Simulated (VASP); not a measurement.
A run of VASP 6.6.1 is set up as follows.

INCAR

```
PREC = Accurate
ENCUT = 520
EDIFF = 1E-6
ISMEAR = 0
SIGMA = 0.03
LREAL = False
LASPH = True
NELM = 100
ALGO = Normal
ISIF = 2
LWAVE = False
LCHARG = True
LDIPOL = True
IDIPOL = 3
DIPOL = 0.5 0.5 0.500
GGA = CA
LVHAR = True
LVACPOTAV = True
KPAR = 4
```

Contents of KPOINTS:

```
Automatic mesh
0
Gamma
  7 5 1
```

File POSCAR:

```
MgS                                     
1.0
    3.6188452300      0.0000000000      0.0000000000
    0.0000000000      5.1178200000      0.0000000000
    0.0000000000      0.0000000000     26.6659635400
  Mg              S             
     8     8
Direct
     0.0000000000000000    0.0000000000000000    0.2711433447777086
     0.5000000000000000    0.5000000000000000    0.3238910743382065
     0.0000000000000000    0.0000000000000000    0.4012215185587558
     0.5000000000000000    0.5000000000000000    0.4638208535821676
     0.0000000000000000    0.0000000000000000    0.5361791464178324
     0.5000000000000000    0.5000000000000000    0.5987784814412441
     0.0000000000000000    0.0000000000000000    0.6761089256617936
     0.5000000000000000    0.5000000000000000    0.7288566552222915
     0.0000000000000000    0.5000000000000000    0.2599144453668387
     0.5000000000000000    0.0000000000000000    0.3314596436622539
     0.0000000000000000    0.5000000000000000    0.3970343288251509
     0.5000000000000000    0.0000000000000000    0.4669768024762144
     0.0000000000000000    0.5000000000000000    0.5330231975237852
     0.5000000000000000    0.0000000000000000    0.6029656711748493
     0.0000000000000000    0.5000000000000000    0.6685403563377461
     0.5000000000000000    0.0000000000000000    0.7400855546331613
```

Potentials or basis: VASP PAW LDA potentials, release 64 (Mg, S).

Command:

```bash
$ cat potpaw_LDA.64/Mg/POTCAR potpaw_LDA.64/S/POTCAR > POTCAR
$ mpirun -np 4 vasp_std > vasp.out
```

Question: Estimate the ionisation potential of the upper face.

Answer: 5.22 eV.

Question: What does it give for the band gap on the k mesh?

Answer: 1.72 eV, direct.

Forces in eV/Å, atoms in the order of the input:
```
Mg   0.000  0.000  0.002
Mg   0.000  0.000  0.003
Mg   0.000  0.000 -0.003
Mg   0.000  0.000 -0.006
Mg   0.000  0.000  0.006
Mg   0.000  0.000  0.003
Mg   0.000  0.000 -0.003
Mg   0.000  0.000 -0.002
S    0.000  0.000  0.008
S    0.000  0.000  0.008
S    0.000  0.000  0.000
S    0.000  0.000 -0.001
S    0.000  0.000  0.001
S    0.000  0.000  0.000
S    0.000  0.000 -0.008
S    0.000  0.000 -0.008
```

Cost: the VASP run behind this took 89 s of wall time on 4 MPI ranks of Intel Xeon 6975P-C (Granite Rapids). The host was shared with other jobs.
